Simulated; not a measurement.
A relaxation of cell and atoms of Bi₂Te₂Se placed in the structure of Sb2S2O (space group No. 12) with a plane-wave code, at the level PBEsol. The starting cell was estimated from covalent radii.

```yaml
crystal:
  lattice:
    - [6.43369895, -2.31975212, 0.0]
    - [6.43369895, 2.31975212, 0.0]
    - [-2.39893382, 0.0, 11.47359683]
  atoms:
    - { symbol: Bi, position: [0.69642284, 0.69642284, 0.86910182] }
    - { symbol: Bi, position: [0.30357716, 0.30357716, 0.13089818] }
    - { symbol: Bi, position: [0.37875659, 0.37875659, 0.61651399] }
    - { symbol: Bi, position: [0.62124341, 0.62124341, 0.38348601] }
    - { symbol: Te, position: [0.15805197, 0.15805197, 0.58368412] }
    - { symbol: Te, position: [0.84194803, 0.84194803, 0.41631588] }
    - { symbol: Te, position: [0.89496931, 0.89496931, 0.79675987] }
    - { symbol: Te, position: [0.10503069, 0.10503069, 0.20324013] }
    - { symbol: Se, position: [0.2396672, 0.2396672, 0.93084687] }
    - { symbol: Se, position: [0.7603328, 0.7603328, 0.06915313] }
kpoints:
  mp_grid: { grid: [6, 6, 2] }
hamiltonian:
  xc: pbesol
scf:
  occupations: { method: fermi_dirac, width: 0.03 }
relax:
  f_tol: 0.01
  cell: {}
  max_steps: 120
```

Of the 18 recorded frames of the trajectory, 15 are shown, each with fractional positions and then forces in eV/Å along x, y and z. The last, and any step after a large change of cell, is solved on a basis re-selected at its cell; pressure is positive in compression.

Step 1: energy 0.0 meV/atom from step 1, largest force component 7.741 eV/Å, pressure +12.26 GPa; a = 6.839 Å, b = 6.839 Å, c = 11.722 Å, α = 101.10°, β = 101.10°, γ = 39.65°
```
Bi 0.6964 0.6964 0.8691    -2.891   0.000  -7.741
Bi 0.3036 0.3036 0.1309     2.891   0.000   7.741
Bi 0.3788 0.3788 0.6165     0.490   0.000  -0.090
Bi 0.6212 0.6212 0.3835    -0.490   0.000   0.090
Te 0.1581 0.1581 0.5837    -1.006   0.000   0.051
Te 0.8419 0.8419 0.4163     1.006   0.000  -0.051
Te 0.8950 0.8950 0.7968     1.024   0.000  -0.338
Te 0.1050 0.1050 0.2032    -1.024   0.000   0.338
Se 0.2397 0.2397 0.9308     0.723   0.000  -4.460
Se 0.7603 0.7603 0.0692    -0.723   0.000   4.460
```

Step 2: energy -355.3 meV/atom from step 1, largest force component 2.367 eV/Å, pressure +3.48 GPa; a = 6.884 Å, b = 6.884 Å, c = 11.841 Å, α = 100.88°, β = 100.88°, γ = 40.65°
```
Bi 0.6872 0.6872 0.8535    -0.906   0.000  -2.367
Bi 0.3128 0.3128 0.1465     0.906   0.000   2.367
Bi 0.3796 0.3796 0.6160     0.081   0.000   0.006
Bi 0.6204 0.6204 0.3840    -0.081   0.000  -0.006
Te 0.1552 0.1552 0.5835    -0.519   0.000   0.040
Te 0.8448 0.8448 0.4165     0.519   0.000  -0.040
Te 0.8975 0.8975 0.7949     0.358   0.000  -0.451
Te 0.1025 0.1025 0.2051    -0.358   0.000   0.451
Se 0.2415 0.2415 0.9248     0.798   0.000  -0.756
Se 0.7585 0.7585 0.0752    -0.798   0.000   0.756
```

Step 3: energy -465.6 meV/atom from step 1, largest force component 0.979 eV/Å, pressure +1.03 GPa; a = 6.787 Å, b = 6.787 Å, c = 11.764 Å, α = 100.95°, β = 100.95°, γ = 42.07°
```
Bi 0.6869 0.6869 0.8446    -0.420   0.000  -0.979
Bi 0.3131 0.3131 0.1554     0.420   0.000   0.979
Bi 0.3776 0.3776 0.6116     0.089   0.000  -0.024
Bi 0.6224 0.6224 0.3884    -0.089   0.000   0.024
Te 0.1472 0.1472 0.5865    -0.251   0.000   0.039
Te 0.8528 0.8528 0.4135     0.251   0.000  -0.039
Te 0.9022 0.9022 0.7845     0.231   0.000  -0.249
Te 0.0978 0.0978 0.2155    -0.231   0.000   0.249
Se 0.2555 0.2555 0.9209     0.717   0.000  -0.302
Se 0.7445 0.7445 0.0791    -0.717   0.000   0.302
```

Step 4: energy -510.3 meV/atom from step 1, largest force component 0.408 eV/Å, pressure -0.31 GPa; a = 6.698 Å, b = 6.698 Å, c = 11.720 Å, α = 101.21°, β = 101.21°, γ = 42.99°
```
Bi 0.6855 0.6855 0.8389    -0.103   0.000  -0.240
Bi 0.3145 0.3145 0.1611     0.103   0.000   0.240
Bi 0.3785 0.3785 0.6098     0.100   0.000  -0.051
Bi 0.6215 0.6215 0.3902    -0.100   0.000   0.051
Te 0.1431 0.1431 0.5884    -0.126   0.000   0.049
Te 0.8569 0.8569 0.4116     0.126   0.000  -0.049
Te 0.9062 0.9062 0.7794     0.181   0.000  -0.150
Te 0.0938 0.0938 0.2206    -0.181   0.000   0.150
Se 0.2698 0.2698 0.9177     0.408   0.000  -0.032
Se 0.7302 0.7302 0.0823    -0.408   0.000   0.032
```

Step 5: energy -539.2 meV/atom from step 1, largest force component 0.348 eV/Å, pressure +0.33 GPa; a = 6.482 Å, b = 6.482 Å, c = 11.570 Å, α = 102.11°, β = 102.11°, γ = 43.92°
```
Bi 0.6897 0.6897 0.8309    -0.137   0.000  -0.015
Bi 0.3103 0.3103 0.1691     0.137   0.000   0.015
Bi 0.3862 0.3862 0.6067     0.169   0.000  -0.035
Bi 0.6138 0.6138 0.3933    -0.169   0.000   0.035
Te 0.1422 0.1422 0.5950    -0.013   0.000  -0.021
Te 0.8578 0.8578 0.4050     0.013   0.000   0.021
Te 0.9216 0.9216 0.7788     0.197   0.000  -0.053
Te 0.0784 0.0784 0.2212    -0.197   0.000   0.053
Se 0.2839 0.2839 0.9199     0.348   0.000  -0.007
Se 0.7161 0.7161 0.0801    -0.348   0.000   0.007
```

Step 6: energy -557.9 meV/atom from step 1, largest force component 0.342 eV/Å, pressure +0.15 GPa; a = 6.411 Å, b = 6.411 Å, c = 11.625 Å, α = 103.85°, β = 103.85°, γ = 43.85°
```
Bi 0.6963 0.6963 0.8291    -0.093   0.000   0.130
Bi 0.3037 0.3037 0.1709     0.093   0.000  -0.130
Bi 0.3953 0.3953 0.6076     0.025   0.000  -0.062
Bi 0.6047 0.6047 0.3924    -0.025   0.000   0.062
Te 0.1465 0.1465 0.5964     0.090   0.000  -0.054
Te 0.8535 0.8535 0.4036    -0.090   0.000   0.054
Te 0.9355 0.9355 0.7817     0.101   0.000   0.004
Te 0.0645 0.0645 0.2183    -0.101   0.000  -0.004
Se 0.2998 0.2998 0.9228     0.342   0.000   0.187
Se 0.7002 0.7002 0.0772    -0.342   0.000  -0.187
```

Step 7: energy -573.7 meV/atom from step 1, largest force component 0.364 eV/Å, pressure -0.50 GPa; a = 6.411 Å, b = 6.411 Å, c = 11.757 Å, α = 105.21°, β = 105.21°, γ = 43.28°
```
Bi 0.7016 0.7016 0.8295    -0.038   0.000   0.323
Bi 0.2984 0.2984 0.1705     0.038   0.000  -0.323
Bi 0.4005 0.4005 0.6077    -0.042   0.000  -0.036
Bi 0.5995 0.5995 0.3923     0.042   0.000   0.036
Te 0.1513 0.1513 0.5961     0.079   0.000   0.001
Te 0.8487 0.8487 0.4039    -0.079   0.000  -0.001
Te 0.9446 0.9446 0.7834     0.044   0.000   0.013
Te 0.0554 0.0554 0.2166    -0.044   0.000  -0.013
Se 0.3153 0.3153 0.9258     0.237   0.000   0.364
Se 0.6847 0.6847 0.0742    -0.237   0.000  -0.364
```

Step 11: energy -639.1 meV/atom from step 1, largest force component 0.208 eV/Å, pressure -0.43 GPa; a = 6.605 Å, b = 6.605 Å, c = 12.603 Å, α = 110.57°, β = 110.57°, γ = 37.41°
```
Bi 0.7146 0.7146 0.8491    -0.170   0.000   0.024
Bi 0.2854 0.2854 0.1509     0.170   0.000  -0.024
Bi 0.4032 0.4032 0.6001    -0.208   0.000   0.098
Bi 0.5968 0.5968 0.3999     0.208   0.000  -0.098
Te 0.1691 0.1691 0.6085     0.190   0.000  -0.013
Te 0.8309 0.8309 0.3915    -0.190   0.000   0.013
Te 0.9750 0.9750 0.7881     0.112   0.000   0.000
Te 0.0250 0.0250 0.2119    -0.112   0.000   0.000
Se 0.3581 0.3581 0.9633    -0.035   0.000   0.112
Se 0.6419 0.6419 0.0367     0.035   0.000  -0.112
```

Step 12: energy -640.5 meV/atom from step 1, largest force component 0.257 eV/Å, pressure +0.18 GPa; a = 6.550 Å, b = 6.550 Å, c = 12.602 Å, α = 109.60°, β = 109.60°, γ = 37.74°
```
Bi 0.7077 0.7077 0.8509    -0.029   0.000  -0.002
Bi 0.2923 0.2923 0.1491     0.029   0.000   0.002
Bi 0.4022 0.4022 0.6006     0.106   0.000  -0.076
Bi 0.5978 0.5978 0.3994    -0.106   0.000   0.076
Te 0.1710 0.1710 0.6081    -0.012   0.000  -0.005
Te 0.8290 0.8290 0.3919     0.012   0.000   0.005
Te 0.9870 0.9870 0.7895    -0.257   0.000  -0.033
Te 0.0130 0.0130 0.2105     0.257   0.000   0.033
Se 0.3567 0.3567 0.9581     0.031   0.000   0.074
Se 0.6433 0.6433 0.0419    -0.031   0.000  -0.074
```

Step 13: energy -641.9 meV/atom from step 1, largest force component 0.211 eV/Å, pressure -0.07 GPa; a = 6.551 Å, b = 6.551 Å, c = 12.535 Å, α = 109.53°, β = 109.53°, γ = 38.06°
```
Bi 0.7060 0.7060 0.8505     0.010   0.000  -0.151
Bi 0.2940 0.2940 0.1495    -0.010   0.000   0.151
Bi 0.4010 0.4010 0.5983     0.009   0.000   0.056
Bi 0.5990 0.5990 0.4017    -0.009   0.000  -0.056
Te 0.1695 0.1695 0.6098     0.054   0.000  -0.083
Te 0.8305 0.8305 0.3902    -0.054   0.000   0.083
Te 0.9758 0.9758 0.7879     0.041   0.000  -0.058
Te 0.0242 0.0242 0.2121    -0.041   0.000   0.058
Se 0.3535 0.3535 0.9581     0.211   0.000  -0.169
Se 0.6465 0.6465 0.0419    -0.211   0.000   0.169
```

Step 14: energy -642.7 meV/atom from step 1, largest force component 0.203 eV/Å, pressure +0.13 GPa; a = 6.516 Å, b = 6.516 Å, c = 12.566 Å, α = 109.80°, β = 109.80°, γ = 38.03°
```
Bi 0.7067 0.7067 0.8499    -0.001   0.000   0.078
Bi 0.2933 0.2933 0.1501     0.001   0.000  -0.078
Bi 0.4030 0.4030 0.5991     0.030   0.000  -0.047
Bi 0.5970 0.5970 0.4009    -0.030   0.000   0.047
Te 0.1704 0.1704 0.6085    -0.026   0.000   0.015
Te 0.8296 0.8296 0.3915     0.026   0.000  -0.015
Te 0.9749 0.9749 0.7862     0.062   0.000   0.080
Te 0.0251 0.0251 0.2138    -0.062   0.000  -0.080
Se 0.3587 0.3587 0.9584    -0.203   0.000   0.001
Se 0.6413 0.6413 0.0416     0.203   0.000  -0.001
```

Step 15: energy -643.7 meV/atom from step 1, largest force component 0.063 eV/Å, pressure -0.11 GPa; a = 6.544 Å, b = 6.544 Å, c = 12.654 Å, α = 109.76°, β = 109.76°, γ = 37.85°
```
Bi 0.7026 0.7026 0.8516    -0.052   0.000  -0.013
Bi 0.2974 0.2974 0.1484     0.052   0.000   0.013
Bi 0.4027 0.4027 0.5971     0.009   0.000   0.040
Bi 0.5973 0.5973 0.4029    -0.009   0.000  -0.040
Te 0.1715 0.1715 0.6084     0.006   0.000  -0.005
Te 0.8285 0.8285 0.3916    -0.006   0.000   0.005
Te 0.9775 0.9775 0.7865    -0.019   0.000  -0.034
Te 0.0225 0.0225 0.2135     0.019   0.000   0.034
Se 0.3548 0.3548 0.9549     0.015   0.000   0.063
Se 0.6452 0.6452 0.0451    -0.015   0.000  -0.063
```

Step 16: energy -643.9 meV/atom from step 1, largest force component 0.015 eV/Å, pressure -0.02 GPa; a = 6.542 Å, b = 6.542 Å, c = 12.620 Å, α = 109.91°, β = 109.91°, γ = 37.91°
```
Bi 0.7025 0.7025 0.8508    -0.001   0.000   0.015
Bi 0.2975 0.2975 0.1492     0.001   0.000  -0.015
Bi 0.4031 0.4031 0.5980    -0.006   0.000  -0.004
Bi 0.5969 0.5969 0.4020     0.006   0.000   0.004
Te 0.1714 0.1714 0.6083     0.005   0.000  -0.006
Te 0.8286 0.8286 0.3917    -0.005   0.000   0.006
Te 0.9771 0.9771 0.7868    -0.006   0.000   0.008
Te 0.0229 0.0229 0.2132     0.006   0.000  -0.008
Se 0.3550 0.3550 0.9558    -0.001   0.000   0.004
Se 0.6450 0.6450 0.0442     0.001   0.000  -0.004
```

Step 17: energy -643.9 meV/atom from step 1, largest force component 0.004 eV/Å, pressure +0.01 GPa; a = 6.546 Å, b = 6.546 Å, c = 12.613 Å, α = 109.90°, β = 109.90°, γ = 37.86°
```
Bi 0.7022 0.7022 0.8510    -0.003   0.000   0.000
Bi 0.2978 0.2978 0.1490     0.003   0.000   0.000
Bi 0.4028 0.4028 0.5980     0.001   0.000   0.004
Bi 0.5972 0.5972 0.4020    -0.001   0.000  -0.004
Te 0.1713 0.1713 0.6082     0.000   0.000   0.001
Te 0.8287 0.8287 0.3918     0.000   0.000  -0.001
Te 0.9770 0.9770 0.7871    -0.001   0.000   0.001
Te 0.0230 0.0230 0.2129     0.001   0.000  -0.001
Se 0.3549 0.3549 0.9555     0.001   0.000   0.002
Se 0.6451 0.6451 0.0445    -0.001   0.000  -0.002
```

Step 18: energy -643.7 meV/atom from step 1, largest force component 0.004 eV/Å, pressure 0.00 GPa; a = 6.546 Å, b = 6.546 Å, c = 12.613 Å, α = 109.90°, β = 109.90°, γ = 37.86°
```
Bi 0.7022 0.7022 0.8510    -0.003   0.000   0.000
Bi 0.2978 0.2978 0.1490     0.003   0.000   0.000
Bi 0.4028 0.4028 0.5980     0.001   0.000   0.004
Bi 0.5972 0.5972 0.4020    -0.001   0.000  -0.004
Te 0.1713 0.1713 0.6082     0.000   0.000   0.001
Te 0.8287 0.8287 0.3918     0.000   0.000  -0.001
Te 0.9770 0.9770 0.7871    -0.001   0.000   0.001
Te 0.0230 0.0230 0.2129     0.001   0.000  -0.001
Se 0.3549 0.3549 0.9555     0.001   0.000   0.002
Se 0.6451 0.6451 0.0445    -0.001   0.000  -0.002
```

In 17 steps the volume changed by -9.6 %; between the first SCF and the last, each on a basis chosen for its cell, the energy fell by 644 meV an atom. Final cell: it is monoclinic, C2/m (No. 12); a = 12.384 Å, b = 4.248 Å, c = 12.613 Å, β = 111.1° in the conventional setting, 30.95 Å³ an atom. Bi is surrounded by 3 Se at 2.77–2.83 Å and 2 Te at 3.36 Å; Bi is surrounded by 5 Te at 2.92–3.23 Å; Te is surrounded by 3 Bi at 2.92–3.23 Å; Te is surrounded by 4 Bi at 3.08–3.36 Å; Se is surrounded by 3 Bi at 2.77–2.83 Å.

Command: `dft run input.yaml --threads 4 --pin off --max-ram 4608MiB --backend cpu --events-out ev --progress --plain --runs-dir out`. It took 120 s on 4 threads of Intel(R) Xeon(R) 6975P-C (Granite Rapids), with other jobs on the host; peak host memory 1.4 GiB.

Values at 0 K without nuclear motion; spin polarisation is off, and the phase may be a hypothetical one.
